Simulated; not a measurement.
**SnGe: modes against the lattice constant**

Theory: DFT PBE, scalar-relativistic, plane waves, PAW. Plane waves to 420 eV; Γ-centred k mesh 12×12×12; Fermi-Dirac smearing of 0.15 eV. No spin polarisation. Phonons by linear response, acoustic sum rule imposed.

The cell is fixed (symmetry leaves no force on the atoms) and stands under -0.3 GPa:
```cif
data_structure
_symmetry_space_group_name_H-M 'Pm-3m'
_symmetry_Int_Tables_number 221
_cell_length_a 3.6072
_cell_length_b 3.6072
_cell_length_c 3.6072
_cell_angle_alpha 90.000
_cell_angle_beta 90.000
_cell_angle_gamma 90.000
_cell_volume 46.94
loop_
_atom_site_label
_atom_site_type_symbol
_atom_site_symmetry_multiplicity
_atom_site_Wyckoff_symbol
_atom_site_fract_x
_atom_site_fract_y
_atom_site_fract_z
_atom_site_occupancy
Ge1 Ge 1 a 0.00000 0.00000 0.00000 1
Sn1 Sn 1 b 0.50000 0.50000 0.50000 1
```

The cell is the ideal cubic caesium chloride prototype; this isn't the usual structure of the compound. In a metal, frequencies and elastic constants depend on the k mesh and the smearing, soft modes and shear constants most.

Problem. How do the optical zone-centre modes (counted from the lowest optical one, degenerate ones once; i marks imaginary ones) of this metal change over a = 3.543 and 3.607 Å?

Solution.
```tsv
a (Å)	3.543	3.607
pressure (GPa)	2.9	-0.3
mode 1 (cm⁻¹)	102	85
```

Run times: of two timed runs behind this (PBE phonon), the shorter took 84 s of wall time and the longer 1.7 min, on one thread (processor not recorded). Launch command: `dft run input.yaml --threads 1 --pin off --max-ram 1228MiB --backend cpu --events-out ev --progress --plain --runs-dir out`. The program was a development build.
